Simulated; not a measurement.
Ag under strain — quadrupolar parameters

The cell is a structure deposited in the COD, relaxed with PBE at fixed cell and then changed (z stretched by 2 %, ions relaxed).

```xyz
2
Lattice="2.9300 0.0000 0.0000 -1.4650 2.5375 0.0000 0.0000 0.0000 4.8858" Properties=species:S:1:pos:R:3 pbc="T T T"
Ag    0.0000    1.6916    1.2214
Ag    1.4650    0.8458    3.6643
```

Atoms are numbered from 1 in the order listed; like atoms form one site, named after its first atom.

All values are calculated (DFT, PBE, plane waves and PAW, scalar-relativistic, 420 eV cutoff, Γ-centred 18×18×10 k-points, Fermi–Dirac smearing 0.05 eV), not measured.

Conventions: |V_zz| ≥ |V_yy| ≥ |V_xx|, η = (V_xx − V_yy)/V_zz, C_Q = eQV_zz/h. Directions are in the Cartesian axes of the cell vectors above, for the atom listed; none is given where the gradient is under 0.02 or η is above 0.95.

```
site  first atom           first shell  V_zz (10²¹ V/m²)     η  direction of V_zz (x, y, z)
  Ag           1  12 Ag at 2.93–2.97 Å              0.11  0.00               0.00 0.00 1.00
```

An axis of threefold or higher order runs through Ag, so V_zz lies along it and η is zero.

With no gap above 0.1 eV, as in a metal, the gradients can converge slowly in k. Without spin–orbit coupling (the program notes it for Ag) the gradients can shift by some per cent, and by up to a factor of two, as the program warns.

Cost: the run behind this (2 atoms in its input) took 9.9 s of wall time on one thread of Intel Xeon 6975P-C (Granite Rapids), with a peak memory of 0.48 GiB. Command: `dft run input.yaml --threads 1 --pin off --max-ram 3072MiB --backend cpu --events-out ev --progress --plain --runs-dir out`. The host was shared with other jobs. The program was a development build.
